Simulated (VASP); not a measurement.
A run of VASP 6.6.1 is set up as follows.

File POSCAR:

```
Rb2Te
1.0
    0.0000000000      4.2761695333      4.2761695333
    4.2761695333      0.0000000000      4.2761695333
    4.2761695333      4.2761695333      0.0000000000
Te Rb
1 2
Direct
    0.0000000000      0.0000000000      0.0000000000
    0.2500000000      0.2500000000      0.2500000000
    0.7500000000      0.7500000000      0.7500000000
```

Contents of INCAR.step1:

```
PREC = Accurate ; ENCUT = 520
EDIFF = 1E-5 ; ISMEAR = 0
SIGMA = 0.01 ; LREAL = F
LASPH = T ; NELM = 100
ALGO = Normal ; ISIF = 2
LWAVE = T ; LCHARG = F
GGA = PE ; NBANDS = 19
```

Contents of INCAR.step2:

```
PREC = Accurate ; ENCUT = 520
EDIFF = 1E-7 ; ISMEAR = 0
SIGMA = 0.01 ; LREAL = F
LASPH = T ; NELM = 100
ALGO = Normal ; ISIF = 2
LWAVE = F ; LCHARG = F
GGA = PE ; LHFCALC = T
AEXX = 0.2 ; HFSCREEN = 0.2078
PRECFOCK = Normal ; ISTART = 1
NBANDS = 19
```

Contents of KPOINTS:

```
Automatic mesh
0
Gamma
  2 2 2
```

Potentials or basis: VASP PAW PBE potentials, release 64 (Te, Rb_sv).

Launch:

```bash
$ cat potpaw_PBE.64/Te/POTCAR potpaw_PBE.64/Rb_sv/POTCAR > POTCAR
$ cp INCAR.step1 INCAR
$ mpirun -np 1 vasp_std > vasp.out
$ cp INCAR.step2 INCAR
$ mpirun -np 1 vasp_std > vasp.out
```

(1) Predict the pressure.

(2) Estimate the band gap on the k mesh.

Results:

(1) 0.1 GPa.

(2) 2.50 eV, indirect (least direct gap 2.70 eV).

Caveat: the k mesh is coarse (spacing up to 0.64 Å⁻¹), so the values aren't converged; the PAW data sets were made with another functional, which shifts forces and pressure a little; spin-orbit coupling is left out, which moves the levels of the heavy elements.

Cost: the VASP run behind this (3 atoms in its input) took 3.1 min (wall time) on one MPI rank of Intel Xeon 6975P-C (Granite Rapids). The host was shared, so the time is rough.
